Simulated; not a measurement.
Cu₅SnO₂: start and end of a relaxation

The guess for Cu₅SnO₂ was proposed by analogy with related compounds (P-3m1, No. 164). Its size is a guess.

POSCAR.start

```
Cu Sn O
1.0
     2.85000    0.00000    0.00000
    -1.42500    2.46817    0.00000
     0.00000    0.00000   14.95000
Cu Sn O
5 1 2
Direct
  0.00000 0.00000 0.00000
  0.66667 0.33333 0.80300
  0.33333 0.66667 0.19700
  0.66667 0.33333 0.34500
  0.33333 0.66667 0.65500
  0.00000 0.00000 0.50000
  0.00000 0.00000 0.87600
  0.00000 0.00000 0.12400
```

Method: DFT PBE, scalar-relativistic, plane waves, PAW. Cutoff 420 eV, Gaussian smearing, Γ-centred meshes. Cell and atoms relax first on a coarse mesh, the cell is then made exact in the group found at 0.06 to 0.08 Å, and last on a converged mesh; the steps can't lower the symmetry of their start. Collinear spin, starting moments Cu 1.0 (×5) μB; the moments died out early, so the last step has no spin.

POSCAR.end

```
Cu Sn O
1.0
     3.16781    0.00000    0.00000
    -1.58390    2.74340    0.00000
     0.00000    0.00000   12.91479
Cu Sn O
5 1 2
Direct
  0.00000 0.00000 0.00000
  0.66667 0.33333 0.79839
  0.33333 0.66667 0.20161
  0.66667 0.33333 0.34100
  0.33333 0.66667 0.65900
  0.00000 0.00000 0.50000
  0.00000 0.00000 0.85902
  0.00000 0.00000 0.14098
```

The symmetry stays P-3m1 (No. 164). The volume per atom grows by 6.7 %, from 13.1 to 14.0 Å³. The shortest distance goes from 1.85 Å (Cu–O) to 1.82 Å (Cu–O). The ratio c/a of the conventional cell changes by a factor of 0.78.

For Cu₅SnO₂, the volume per atom is 14.03 Å³. The density is 6.93 g/cm³ and the energy over the elements is −0.08 eV/atom. The gap on the 12×12×4 mesh of the 8-atom cell is 0 eV (a metal).

Formation energies are uncorrected and refer to the elements' standard structures at the same level (O₂ as a molecule). The references include grey tin.

The last run used Gaussian smearing of 0.10 eV. An odd number of electrons in the primitive cell allows no gap without spin; a larger cell or a magnetic state could open one. No Hubbard U is applied to the 3d shell of Cu. Symmetry constrained the relaxation, so the result can be a saddle point. Another cell of the same search, in P-3m1, lies 110 meV/atom lower, so this cell isn't the stable form at this level.

Run times: 3 of the runs behind this (PBE cell relaxation; inputs of 8 atoms) needed 1.7 to 4.9 min of wall time each, on one thread of Intel Xeon Platinum 8488C (Sapphire Rapids). Launch command: `dft run input.yaml --threads 1 --pin off --max-ram 2560MiB --backend cpu --events-out ev --progress --plain --runs-dir out`. The hosts were shared with other jobs. The program was a development build.
